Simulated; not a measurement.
Input and steps of a relaxation of cell and atoms on In₂Te₃ on the sites of the tetradymite structure (relaxed group R-3m) (PBE-D3(BJ)). It starts from a guessed cell.

```yaml
crystal:
  lattice:
    - [2.16956592, 1.25259947, 10.67913745]
    - [-2.16956592, 1.25259947, 10.67913745]
    - [0.0, -2.50519894, 10.67913745]
  atoms:
    - { symbol: In, position: [0.60420277, 0.60420277, 0.60420277] }
    - { symbol: In, position: [0.39579723, 0.39579723, 0.39579723] }
    - { symbol: Te, position: [0.78254621, 0.78254621, 0.78254621] }
    - { symbol: Te, position: [0.21745379, 0.21745379, 0.21745379] }
    - { symbol: Te, position: [0.0, 0.0, 0.0] }
kpoints:
  mp_grid: { grid: [6, 6, 6] }
hamiltonian:
  xc: pbe
  dispersion: d3bj
scf:
  occupations: { method: fermi_dirac, width: 0.02 }
relax:
  f_tol: 0.005
  cell: {}
```

The trajectory has 8 recorded frames, each with positions in Å and forces in eV/Å. The last, and any step after a large change of cell, is solved on a basis re-selected at its cell; pressure is positive in compression.

Step 1: energy 0.0 meV/atom from step 1, largest force component 0.700 eV/Å, pressure -4.46 GPa
```xyz
5
Lattice="2.1696 1.2526 10.6791 -2.1696 1.2526 10.6791 0.0000 -2.5052 10.6791" Properties=species:S:1:pos:R:3:forces:R:3 pbc="T T T"
In    0.0000    0.0000   19.3571    0.0000    0.0000   -0.5194
In    0.0000    0.0000   12.6803    0.0000    0.0000    0.5194
Te    0.0000    0.0000   25.0708    0.0000    0.0000   -0.7000
Te    0.0000    0.0000    6.9667    0.0000    0.0000    0.7000
Te    0.0000    0.0000    0.0000    0.0000    0.0000    0.0000
```

Step 2: energy -70.5 meV/atom from step 1, largest force component 0.118 eV/Å, pressure +0.13 GPa
```xyz
5
Lattice="2.1031 1.2142 10.1593 -2.1031 1.2142 10.1593 0.0000 -2.4284 10.1593" Properties=species:S:1:pos:R:3:forces:R:3 pbc="T T T"
In    0.0000    0.0000   18.3658    0.0000    0.0000   -0.1119
In    0.0000    0.0000   12.1121    0.0000    0.0000    0.1119
Te    0.0000    0.0000   23.8266    0.0000    0.0000    0.1182
Te    0.0000    0.0000    6.6513    0.0000    0.0000   -0.1182
Te    0.0000    0.0000    0.0000    0.0000    0.0000    0.0000
```

Task: How does the relaxation go on, and where does it end?

Result:
Step 3: energy -84.1 meV/atom from step 1, largest force component 0.182 eV/Å, pressure +0.70 GPa
```xyz
5
Lattice="2.1024 1.2138 9.7216 -2.1024 1.2138 9.7216 0.0000 -2.4277 9.7216" Properties=species:S:1:pos:R:3:forces:R:3 pbc="T T T"
In    0.0000    0.0000   17.4547    0.0000    0.0000    0.1821
In    0.0000    0.0000   11.7100    0.0000    0.0000   -0.1821
Te    0.0000    0.0000   22.9780    0.0000    0.0000    0.0082
Te    0.0000    0.0000    6.1867    0.0000    0.0000   -0.0082
Te    0.0000    0.0000    0.0000    0.0000    0.0000    0.0000
```

Step 4: energy -88.7 meV/atom from step 1, largest force component 0.152 eV/Å, pressure +0.57 GPa
```xyz
5
Lattice="2.1486 1.2405 9.2669 -2.1486 1.2405 9.2669 0.0000 -2.4810 9.2669" Properties=species:S:1:pos:R:3:forces:R:3 pbc="T T T"
In    0.0000    0.0000   16.6113    0.0000    0.0000    0.1519
In    0.0000    0.0000   11.1894    0.0000    0.0000   -0.1519
Te    0.0000    0.0000   21.9463    0.0000    0.0000   -0.0386
Te    0.0000    0.0000    5.8544    0.0000    0.0000    0.0386
Te    0.0000    0.0000    0.0000    0.0000    0.0000    0.0000
```

Step 5: energy -89.6 meV/atom from step 1, largest force component 0.081 eV/Å, pressure -0.56 GPa
```xyz
5
Lattice="2.1565 1.2450 9.5185 -2.1565 1.2450 9.5185 0.0000 -2.4901 9.5185" Properties=species:S:1:pos:R:3:forces:R:3 pbc="T T T"
In    0.0000    0.0000   17.1237    0.0000    0.0000   -0.0486
In    0.0000    0.0000   11.4317    0.0000    0.0000    0.0486
Te    0.0000    0.0000   22.4502    0.0000    0.0000    0.0807
Te    0.0000    0.0000    6.1052    0.0000    0.0000   -0.0807
Te    0.0000    0.0000    0.0000    0.0000    0.0000    0.0000
```

Step 6: energy -91.7 meV/atom from step 1, largest force component 0.042 eV/Å, pressure +0.08 GPa
```xyz
5
Lattice="2.1419 1.2366 9.4474 -2.1419 1.2366 9.4474 0.0000 -2.4733 9.4474" Properties=species:S:1:pos:R:3:forces:R:3 pbc="T T T"
In    0.0000    0.0000   16.9802    0.0000    0.0000   -0.0421
In    0.0000    0.0000   11.3619    0.0000    0.0000    0.0421
Te    0.0000    0.0000   22.3299    0.0000    0.0000   -0.0176
Te    0.0000    0.0000    6.0122    0.0000    0.0000    0.0176
Te    0.0000    0.0000    0.0000    0.0000    0.0000    0.0000
```

Step 7: energy -91.7 meV/atom from step 1, largest force component 0.003 eV/Å, pressure +0.01 GPa
```xyz
5
Lattice="2.1432 1.2374 9.4583 -2.1432 1.2374 9.4583 0.0000 -2.4747 9.4583" Properties=species:S:1:pos:R:3:forces:R:3 pbc="T T T"
In    0.0000    0.0000   16.9950    0.0000    0.0000   -0.0035
In    0.0000    0.0000   11.3798    0.0000    0.0000    0.0035
Te    0.0000    0.0000   22.3530    0.0000    0.0000   -0.0001
Te    0.0000    0.0000    6.0218    0.0000    0.0000    0.0001
Te    0.0000    0.0000    0.0000    0.0000    0.0000    0.0000
```

Step 8: energy -91.0 meV/atom from step 1, largest force component 0.003 eV/Å, pressure 0.00 GPa
```xyz
5
Lattice="2.1432 1.2374 9.4583 -2.1432 1.2374 9.4583 0.0000 -2.4747 9.4583" Properties=species:S:1:pos:R:3:forces:R:3 pbc="T T T"
In    0.0000    0.0000   16.9950    0.0000    0.0000   -0.0035
In    0.0000    0.0000   11.3798    0.0000    0.0000    0.0035
Te    0.0000    0.0000   22.3530    0.0000    0.0000    0.0001
Te    0.0000    0.0000    6.0218    0.0000    0.0000   -0.0001
Te    0.0000    0.0000    0.0000    0.0000    0.0000    0.0000
```

The walk took 7 steps and changed the volume by -13.6 %. The last SCF, on a fresh basis, lies 91.0 meV an atom below the first. At the end: space group R-3m (No. 166), trigonal; conventional cell a = 4.286 Å, c = 28.375 Å, 30.10 Å³ an atom. In has 6 Te at 2.90–3.13 Å; Te has 3 In at 2.90 Å; Te has 6 In at 3.13 Å.

Command: `dft run input.yaml --threads 2 --pin off --max-ram 29491MiB --backend cpu --events-out ev --progress --plain --runs-dir out`. Wall time 30 s on 2 threads of AMD EPYC 7R13 Processor (Zen 3) (shared host), load about 0.8 per core; peak host memory 0.69 GiB.

All values are calculated for a non-magnetic cell, which may be hypothetical.

Overlapping bands make a metal at that level, for which these meshes are coarse; small forces, stresses and energy differences are uncertain. A small overlap in a semilocal functional can be an artefact that a hybrid or GW lifts.
